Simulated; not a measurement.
# Two states of Li2MnTeO6

```xyz
10
Lattice="5.1349 0.0000 0.0000 -2.5674 4.4470 0.0000 -2.5674 1.4823 4.5826" Properties=species:S:1:pos:R:3 pbc="T T T"
Li   -2.5674    4.4470    3.9868
Li    2.5674    1.4823    1.2831
Mn    2.5674    1.4823    4.4863
Te    0.0000    2.9646    2.2913
O    -0.6598    1.5787    1.0586
O     1.5302    3.0862    1.0586
O    -0.8704    4.2291    1.0586
O    -1.6894    2.7957    3.3361
O     0.9910    1.5861    3.3361
O     0.6983    4.5122    3.3361
```

The numbers come from plane-wave PAW DFT: PBE, with U_eff = 4.24 eV on Mn d, V = 0.31 eV between Mn d and O p within 2.345 Å (all-electron-ortho-atomic projectors), 420 eV, 4×4×4 Γ-centred k points, fermi-dirac occupations (width 0.1 eV). Nothing was relaxed.

State A: no moments (no spin polarisation). State B: Mn3 up (collinear spin).

**Question.** Compare the two self-consistent states.

**Answer.** State B is lower by 285.2 meV an atom at zero smearing; in free energy at this smearing B lies -276.7 meV an atom from A.

| state | free energy (meV/atom) | largest moment in a small sphere (μB) | net moment (μB/cell) | gap on mesh (eV) | pressure (GPa) | largest force (eV/Å) |
| --- | --- | --- | --- | --- | --- | --- |
| A | 276.7 | 0.00 | 0.00 | metal | -8.5 | 0.97 |
| B | 0.0 | 3.02 | 3.00 | 0.89 | -7.1 | 1.14 |

Origin: a known structure type with other elements, at an estimated volume, so it need not be a known compound. Caveats: no spin-orbit coupling, which can shift this gap by tenths of an eV; odd electron count without spin polarisation, so a magnetic state may lie lower; the k mesh is coarse if the cell is a metal.

Of two timed runs behind this (inputs of 10 atoms), the shorter needed 7.4 s of wall time and the longer 53 s, on 2 threads (processor not recorded). Launch command: `dft run input.yaml --threads 2 --pin off --max-ram 5120MiB --backend cpu --events-out ev --progress --plain --runs-dir out`. The program was a development build.
